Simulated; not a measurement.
Method: DFT PBE, scalar-relativistic, plane waves, PAW. All cells share a 420 eV cutoff and Γ-centred k meshes spaced at most about 0.3 Å⁻¹ (about 0.25 or finer for metals, 2π included). Spin is collinear.

These are static total energies at zero pressure.

Compare these two cells of CuPtC6N6, each relaxed at this level.

1. (parallel moments up to 0.7 μB)

Space group Fm-3m (No. 225). a = 10.552 Å, b = 10.552 Å, c = 10.552 Å, α = 90.00°, β = 90.00°, γ = 90.00°
```csv
atom,site,symmetry,x,y,z
Cu,4b,m-3m,0.5000,0.0000,0.0000
Pt,4a,m-3m,0.0000,0.0000,0.0000
C,24e,4m.m,0.1914,0.0000,0.0000
N,24e,4m.m,0.3013,0.0000,0.0000
```

2. (parallel moments up to 0.6 μB)

Space group Fm-3m (No. 225). a = 10.560 Å, b = 10.560 Å, c = 10.560 Å, α = 90.00°, β = 90.00°, γ = 90.00°
| atom | site | symmetry | x | y | z |
| --- | --- | --- | --- | --- | --- |
| Cu | 4a | m-3m | 0.0000 | 0.0000 | 0.0000 |
| Pt | 4b | m-3m | 0.5000 | 0.0000 | 0.0000 |
| C | 24e | 4m.m | 0.2000 | 0.0000 | 0.0000 |
| N | 24e | 4m.m | 0.3105 | 0.0000 | 0.0000 |

Question: Which placement of the atoms is lower in energy, and by how much?

Answer: Cell 1 is lower, by 253 meV/atom. The two share one framework of sites and differ in which element sits where. Cell 1 has space group Fm-3m (No. 225), 21.0 Å³/atom and no gap on its mesh; cell 2 has space group Fm-3m (No. 225), 21.0 Å³/atom and no gap. The shortest distance is 1.16 Å (C–N) in cell 1 and 1.17 Å (C–N) in cell 2. Even the lower one lies +0.49 eV/atom against the reference forms of the elements (uncorrected), so neither is stable at this level. In cell 1, Cu is surrounded by 6 N at 2.10 Å; around Pt lie 6 C at 2.02 Å; C is surrounded by 1 N at 1.16 Å and 1 Pt at 2.02 Å; N is surrounded by 1 C at 1.16 Å and 1 Cu at 2.10 Å. In cell 2, Cu is surrounded by 6 C at 2.11 Å; Pt is surrounded by 6 N at 2.00 Å; around C lie 1 N at 1.17 Å and 1 Cu at 2.11 Å; around N lie 1 C at 1.17 Å and 1 Pt at 2.00 Å. Both come from invented guesses.

Spin–orbit coupling, which can matter for Pt, is left out. Another magnetic order may lie lower. Cells relaxed within their symmetry can be saddle points.
